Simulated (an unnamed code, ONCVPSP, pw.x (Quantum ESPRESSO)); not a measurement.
## Equation-of-state test of one ONCV potential (Nd)

ONCVPSP 4.0.1.1 (patched build) input, shortened (lines: element, Z, core and valence counts, functional; n l f; lmax; l rc ep ncon nbas qcut; lloc lpopt rc5 dvloc0; l nproj debl; icmod fcfact rcfact), PBE, scalar-relativistic:

```
  Nd 60.00    9    5        4      upf
    1    0    2.00
    2    0    2.00
    2    1    6.00
    3    0    2.00
    3    1    6.00
    3    2   10.00
    4    0    2.00
    4    1    6.00
    4    2   10.00
    4    3    3.00
    5    0    2.00
    5    1    6.00
    5    2    1.00
    6    0    2.00
    3
    0    2.20    0.00    4    7    5.50
    1    2.35    0.00    4    8    6.70
    2    2.20    0.00    4    8    4.00
    3    1.75    0.00    3    8   10.20
    4    3    1.50    1.00
    0    3    1.20
    1    2    1.20
    2    2    0.80
    3    1    3.90
    3    4.75    1.75
```

Atomic tests: cutoffs needed: 42 Ha and 46 Ha (the cutoffs (Ha) at which the residual kinetic energy of the hardest occupied pseudo-wave falls to 1 and 0.1 mHa per electron); ghost test: no bound ghost flagged; GHOST(+) flagged for s at 230.4 eV; configuration tests: 3 of 4 tests not solved or not reliable.

Crystal test: fcc Nd in pw.x 7.5, no spin, 12³ k-points, Fermi–Dirac smearing 0.01 Ry, cutoffs 110/440 Ry. The reference is all-electron LAPW (unnamed code) with the same functional, mesh and smearing; V0 and B0 come from Birch–Murnaghan fits to the pressures at five volumes. Errors are pseudo minus all-electron; Δ is the rms difference of the E(V) curves that follow from these fits, minima aligned, over ±6 % about the mean V0. Mesh and smearing are coarse, so the numbers serve the comparison and aren't converged zero-temperature values; the lattice is a test structure that the element need not adopt. Spin polarisation and strong correlation are left out, which matters for this element.

All-electron: a0 = 4.598 Å (V0 = 24.30 Å³/atom), B0 = 25.9 GPa.

How far does the potential miss the all-electron equation of state?

mean pressure error (GPa): +1.01; a0 (Å): 4.655; a0 error (%): +1.23; B0 error (%): -5.7; Δ (meV/atom): 5.0. This is a poor potential for the solid. Atomic configuration tests: 3 of 4 tests not solved or not reliable.

| V (Å³/atom) | P all-electron (GPa) | P pseudo (GPa) |
| --- | --- | --- |
| 23.071 | 1.53 | 2.77 |
| 23.678 | 0.72 | 1.81 |
| 24.285 | 0.02 | 1.02 |
| 24.892 | -0.58 | 0.33 |
| 25.499 | -1.10 | -0.27 |

At the middle volume, how do free energy and pressure move when the wave cutoff is lowered (ecutrho kept at four times it)?

```tsv
cutoff (Ry)	shift of F (meV/atom)	shift of P (GPa)
66	+2619.9	-122.43
88	+25.9	-2.83
```

The run at the middle volume (72 k-points, 11 iterations) took about 75 s on one core of a shared host (Neoverse-V1, 32 threads, 247 GiB, load 21).
